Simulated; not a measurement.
**GaAs**

```
Ga As
1.0
     4.04985    0.00000    0.00000
    -2.02493    3.50728    0.00000
     0.00000    0.00000    6.67482
Ga As
2 2
Direct
  0.33333 0.66667 0.00095
  0.66667 0.33333 0.50095
  0.33333 0.66667 0.37505
  0.66667 0.33333 0.87505
```

Atoms are numbered in the order listed.

The cell was built from the wurtzite type and relaxed in the same program, and has space group P6_3mc; it needn't be a known or the stable phase.

Methods: DFT, PBE, all-electron LAPW, scalar-relativistic; DFT, PBE, PAW with the program's default frozen-core files, scalar-relativistic; DFT, PBE, all-electron PAW with datasets made for the crystal, scalar-relativistic.

For LAPW: a Γ-centred 9×9×5 k mesh, Fermi–Dirac smearing of 0.05 eV, basis error target 1 meV/atom, no spin polarisation. PAW takes a cutoff of 420 eV at this cell. The crystal-made all-electron datasets (AE datasets) take a cutoff of 220 eV at this cell. The runs share mesh, smearing and spin set-up. Values come from LAPW unless marked.

```json
{"Bader charges (from the PAW run)": "Ga1 +0.68, As3 -0.68 e", "Volume per atom": "23.70 Å³", "Pressure at this cell": "0.00 GPa"}
```

(1) Give the computed value. Löwdin charges (with 0.08 e of the cell spilling out of the atomic basis, so their sizes and signs hang on that basis).

(2) Give the computed value. Band gap.

(3) Field gradients Vzz (crystal-made datasets): what does the calculation give?

Answers

(1) Ga1 0.06, As3 -0.02 e.

(2) 0.18 eV, direct at Γ (so small a gap may close at points that the mesh and path miss).

(3) Ga1 0.33 (η = 0.00), As3 0.91 (η = 0.00) in 10²¹ V/m².

Run times: 3 timed runs behind this (inputs of 4 atoms) took 54 s to 2.1 min of wall time each, on one thread of Intel Xeon Platinum 8259CL (Skylake/Cascade Lake). Launch command: `dft run input.yaml --threads 1 --pin off --max-ram 3072MiB --backend cpu --events-out ev --progress --plain --runs-dir out`. The hosts were shared, and the program was a development build.
